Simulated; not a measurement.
Method: PBE, no spin polarisation; PAW, plane waves to 420 eV, 4×4×4 (shifted by 0.5, 0, 0 steps) mesh, fermi-dirac occupations (width 0.0934 eV), atoms fixed.

Computed maps in the lattice plane spanned by b (left to right, 5.65 Å, 17 points from zero) and c (bottom to top, 5.61 Å, 17 points from zero), 71° apart, at height 0.203 along a. The fields are smooth PAW ones with compensation charges, not the true ones near nuclei.

Valence density. Digits on a logarithmic scale: 0 up to 0.03 e/Å³, each further digit a factor of 1.6, 9 from 1.3 e/Å³ up:
```
66776543357987656
67998764469999755
57999996469999964
45899987457999964
24678765335899863
12355543213589853
00133331001368742
00133321001345531
01356653112455532
11479986424688753
32479999634799985
42479999744799997
52258999743699997
52135788642469997
43223455432246776
54322222223334555
55554321245555555
```

ELF. Ten even steps from '0' (0.01) to '9' (0.97):
```
13665420168876211
15887782178778721
15877898158626841
04887899127756751
02688766104789741
00256542001599951
00000100000169951
00000000000001210
00156751002443210
00488887104788752
10389888503887885
30189889702884487
40058889810787577
30006888710378776
10000355200025653
11100000000000111
12332000025531111
```

Problem. The cell is K$_{2}$SnH$_{6}$O$_{6}$. Which atoms lie within 0.2 Å of this plane, and where (fractions of b and c)?

Solution. H at (0.35, 0.80), H at (0.77, 0.63), O at (0.80, 0.29), O at (0.70, 0.82). The whole cell:
```yaml
crystal:
  lattice:
    - [3.26835, 1.92711, 4.24966]
    - [-3.22875, 1.94741, 4.21036]
    - [0.03738, -3.74753, 4.17386]
  atoms:
    - { symbol: Sn, position: [0.99945, 0.00202, 0.01202] }
    - { symbol: H, position: [0.23658, 0.35497, 0.80089] }
    - { symbol: H, position: [0.80970, 0.24272, 0.35178] }
    - { symbol: H, position: [0.35871, 0.79866, 0.23644] }
    - { symbol: H, position: [0.76368, 0.64751, 0.19406] }
    - { symbol: H, position: [0.20274, 0.76785, 0.63041] }
    - { symbol: H, position: [0.64327, 0.20314, 0.76257] }
    - { symbol: K, position: [0.28077, 0.30189, 0.28432] }
    - { symbol: K, position: [0.70272, 0.71743, 0.71848] }
    - { symbol: O, position: [0.29596, 0.17530, 0.78707] }
    - { symbol: O, position: [0.79598, 0.29026, 0.17247] }
    - { symbol: O, position: [0.17132, 0.80443, 0.28962] }
    - { symbol: O, position: [0.68882, 0.82602, 0.20945] }
    - { symbol: O, position: [0.20802, 0.70177, 0.81649] }
    - { symbol: O, position: [0.81912, 0.20800, 0.68915] }
```

Origin: a known structure type with other elements, at an estimated volume, so it need not be a known compound. Caveats: atoms or cell far from equilibrium.

Run time: the run behind this (15 atoms in its input) took 3.3 min of wall time on one thread (processor not recorded). The program was a development build.
